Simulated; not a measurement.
input.yaml

```yaml
crystal:
  lattice:
    - [0.0, 3.0521104188, 3.0521104188]
    - [3.0521104188, 0.0, 3.0521104188]
    - [3.0521104188, 3.0521104188, 0.0]
  atoms:
    - { symbol: Sr, position: [0.0, 0.0, 0.0] }
hamiltonian:
  xc: r2scan0
  pseudopotentials:
    kind: paw
    paw:
      Sr: "pseudopotentials/Sr.paw"
basis:
  ecutwfc: 500
  fft_grid_basis: typed
kpoints:
  mp_grid: { grid: [5, 5, 5], shift: [0, 0, 0] }
magnetization:
  spin_polarized: false
scf:
  occupations: { method: fermi_dirac, width: 0.1 }
```

Terminal output

```
Engine: dft, aarch64-unknown-linux-gnu
Pseudopotentials: kind: paw
Pseudopotential: Sr, paw, valence charge 10, recommended cutoff 500 eV (meta_gga) 
Functional definition: r2SCAN0
  parameter a = 0.25
  parameter k0 = 0.174
  parameter k1 = 0.065
  parameter a1 = 4.9479
  exchange = (1 - a)*r2scan_x(k0 = k0, k1 = k1, a1 = a1) + a*exact_x
  correlation = r2scan_c
Crystal: 1 atoms, lattice volume = 56.863 Å³
Basis set: ecut = 500 eV, 1459 PW (Γ), exchange–correlation on 128×128×128 points (64 copies of the dense FFT grid, shifted against one another)
Bands: 9, of which v1, the nominal top of the filled ones, is band 5 counted from 1 (4 counted from 0)
Symmetry: 48 space group operations
Space group: Fm-3m (ITA 225), of the structure as read, at distance tolerance 3.8e-5 Å
k-points: 10 of 125
Non-local potential: Sr, projectors of the file, l = 0: 3, l = 1: 2, l = 2: 2
PAW form: soft (Blöchl's): semilocal exchange-correlation on the pseudo side does not see the compensation charge
PAW frozen core: Sr, regenerated for the run's functional, and the local potential with it (the file was generated under x = pbe(κ = 0.804, μ = 0.2195149727645171), c = pbe(β = 0.06672455060314922))
PAW one-centre angular grid: Sr, 302 points (default); XC on 160 Gauss nodes
Initial density: superposition of atomic densities (neutral atoms: chi_scale 0, normalization atom), corrected by the library's trained network
Initial wavefunctions: pseudopotential atomic-orbital guess
Functional: x = r2scan, c = r2scan; τ floored in thin density (d = 2e-4 eV/Å³), warm-up for x = 0.75 r2scan + 0.25 exact, c = r2scan; τ floored in thin density (d = 2e-4 eV/Å³)
SCF iter   1: F=—  HF=-3555.113825 eV  |F-HF|=—  |Δ(HF+E_count)|=         —  Δρ=2.74e-3  dr2=4.95e-3  dr2_τ=1.56e-3  ethr=1.77e-3  ⟨swp⟩=10.5  Hψ=522  notcnv=0
SCF iter   2: F=—  HF=-3555.133933 eV  |F-HF|=—  |Δ(HF+E_count)|=   2.01e-2  Δρ=1.49e-3  dr2=9.27e-4  dr2_τ=1.25e-4  ethr=4.95e-5  ⟨swp⟩=3.1  Hψ=234  notcnv=0
iter 3 solved again at ethr=2.12e-7 eV; its pass at ethr=9.27e-6 eV (dr2=2.12e-5 eV) is discarded
SCF iter   3: F=—  HF=-3555.134498 eV  |F-HF|=—  |Δ(HF+E_count)|=   5.65e-4  Δρ=2.77e-4  dr2=2.43e-5  dr2_τ=6.74e-6  ethr=2.12e-7  ⟨swp⟩=3.2  Hψ=360  notcnv=0
SCF iter   4: F=—  HF=-3555.134525 eV  |F-HF|=—  |Δ(HF+E_count)|=   2.70e-5  Δρ=4.01e-5  dr2=5.33e-7  dr2_τ=1.01e-7  ethr=2.12e-7  ⟨swp⟩=3.0  Hψ=173  notcnv=0
SCF iter   5: F=—  HF=-3555.134525 eV  |F-HF|=—  |Δ(HF+E_count)|=   7.65e-7  Δρ=2.02e-5  dr2=1.45e-7  dr2_τ=3.63e-8  ethr=5.33e-9  ⟨swp⟩=3.6  Hψ=207  notcnv=0
SCF iter   6: F=—  HF=-3555.134526 eV  |F-HF|=—  |Δ(HF+E_count)|=   2.33e-7  Δρ=7.08e-6  dr2=2.34e-8  dr2_τ=1.49e-8  ethr=1.45e-9  ⟨swp⟩=3.0  Hψ=197  notcnv=0
SCF iter   7: F=—  HF=-3555.134526 eV  |F-HF|=—  |Δ(HF+E_count)|=   3.66e-9  Δρ=3.83e-6  dr2=5.96e-9  dr2_τ=4.66e-9  ethr=2.34e-10  ⟨swp⟩=2.2  Hψ=150  notcnv=0
SCF iter   8: F=-3555.134526 eV  HF=-3555.134526 eV  |F-HF|=1.81e-10  |Δ(HF+E_count)|=   1.69e-9  Δρ=8.61e-7  dr2=3.55e-10  dr2_τ=1.90e-10  ethr=5.96e-11  ⟨swp⟩=3.4  Hψ=209  notcnv=0
SCF 1 converged in 8 iterations: F = -3555.134526 eV  dr2 = 3.55e-10
Initial density: handed on by an earlier stage of this run
Initial wavefunctions: those handed on with the density
Functional: x = 0.75 r2scan + 0.25 exact, c = r2scan; τ floored in thin density (d = 2e-4 eV/Å³)
Frozen-core exchange: fock
iter 1 solved again at ethr=4.09e-6 eV; its pass at ethr=1.00e-1 eV (dr2=4.09e-4 eV) is discarded
SCF iter   1: F=—  HF=-3554.858219 eV  |F-HF|=—  |Δ(HF+E_count)|=         —  Δρ=7.90e-4  dr2=1.70e-3  dr2_τ=1.27e-4  ethr=4.09e-6  ⟨swp⟩=5.7  Hψ=549  notcnv=0
SCF iter   2: F=—  HF=-3554.862593 eV  |F-HF|=—  |Δ(HF+E_count)|=   4.37e-3  Δρ=4.91e-4  dr2=3.27e-4  dr2_τ=1.32e-5  ethr=4.09e-6  ⟨swp⟩=3.7  Hψ=188  notcnv=0
SCF iter   3: F=—  HF=-3554.862744 eV  |F-HF|=—  |Δ(HF+E_count)|=   1.52e-4  Δρ=2.25e-4  dr2=2.55e-5  dr2_τ=4.30e-6  ethr=2.54e-6  ⟨swp⟩=3.2  Hψ=189  notcnv=0
SCF iter   4: F=-3554.862743 eV  HF=-3554.862743 eV  |F-HF|=1.04e-7  |Δ(HF+E_count)|=   1.43e-6  Δρ=2.63e-5  dr2=2.93e-7  dr2_τ=1.12e-7  ethr=2.42e-7  ⟨swp⟩=3.2  Hψ=178  notcnv=0
SCF 2 stopped early in 4 iterations: F = -3554.862743 eV  dr2 = 2.93e-7
hybrid outer 1: dexx = +6.514e-3 eV, tail = 2.16e-6 eV
Frozen-core exchange: fock
SCF iter   1: F=—  HF=-3554.862742 eV  |F-HF|=—  |Δ(HF+E_count)|=         —  Δρ=2.08e-5  dr2=7.14e-8  dr2_τ=4.87e-8  ethr=1.08e-7  ⟨swp⟩=6.0  Hψ=311  notcnv=0
SCF iter   2: F=-3554.862742 eV  HF=-3554.862742 eV  |F-HF|=9.84e-9  |Δ(HF+E_count)|=   3.36e-8  Δρ=1.06e-5  dr2=2.23e-8  dr2_τ=3.47e-9  ethr=6.18e-10  ⟨swp⟩=3.6  Hψ=198  notcnv=0
SCF 3 converged in 2 iterations: F = -3554.862742 eV  dr2 = 2.23e-8
hybrid outer 2: dexx = +7.400e-8 eV, tail = 5.67e-8 eV, Δε = 6.00e-4 eV (about 1.03e-4 eV left of the loop's levels)
hybrid SCF converged: 2 outer / 6 inner (+8 warm-up), last move |dexx| = 7.40e-8 eV, tail = 5.67e-8 eV
Stability not checked: this state was not tested for a lower state beside it, because the functional holds exact exchange (a hybrid, or Hartree-Fock), whose exchange loop this test does not read (fock_operator; see scf.lower_state_search)
Free energy (F): -3554.862742 eV
Frozen-core exchange: fock
Harris-Foulkes:  -3554.862742 eV  (|F-HF|=9.84e-9)
Internal energy: -3554.854482 eV  (E = F + TS)
E sigma→0 (E₀):  -3554.858612 eV
Entropy (-TS):   -0.008260 eV (-8.260 meV/atom)
Fermi energy:    4.813318 eV
--- Per-component energies (eV) ---
  E_band       = -163.295034
  E_kinetic    = 241.103475
  E_local      = -777.744847  (includes V_loc(G=0)·N_el)
  E_nonlocal   = 201.966059
  E_hartree    = 197.285714
  E_xc         = -124.481529
  E_vxc        = -132.431927  (∫ρ·V_xc dr)
  E_exx        = -26.512194  (= α·E_x^exact, valence–valence)
  E_paw        = -2725.248994  (= ΣΔE_a)
  E_vpaw       = -43.856134  (= ΣTr[D̂ρ^β])
  E_aug_tail   = -0.000001  (compensation charges beyond the density's cutoff)
  E_vtau       = 6.121208  (kinetic-family band-sum trace: ∫τ·v_τ [+ j·A + Jᵃ·Aᵃ] dr)
  E_ewald      = -540.776540
  E_core_change = -0.445627  (= ΣΔE_core)
  E_smearing   = -0.008260  (= −TS)
  E_closure    = -0.000000  (closes the sum)
  Σ components = -3554.862742   (vs F -3554.862742, Δ=0.00e0)
--- Band table (eV; the first three rows and the last of 10) ---
  k-point 0: bands = ["-36.0023", "-16.1717", "-16.1717", "-16.1717", "0.0530", "8.4000", "8.4000"]
  k-point 1: bands = ["-35.9976", "-16.2428", "-16.1808", "-16.1808", "0.7979", "7.3985", "8.5663"]
  k-point 2: bands = ["-35.9898", "-16.3532", "-16.1959", "-16.1959", "2.7104", "5.6614", "8.2449"]
  k-point 9: bands = ["-35.9853", "-16.3204", "-16.2731", "-16.2309", "4.1442", "6.1338", "6.2523"]
  guard bands above this table: 2 of the run's 9 bands. The solve was not asked for them (output.publish_guard_bands: true or output.eigenvalues: true publishes all)
```

Timing: the run behind this took 4.9 s on 4 threads (processor not recorded). The program was a development build.
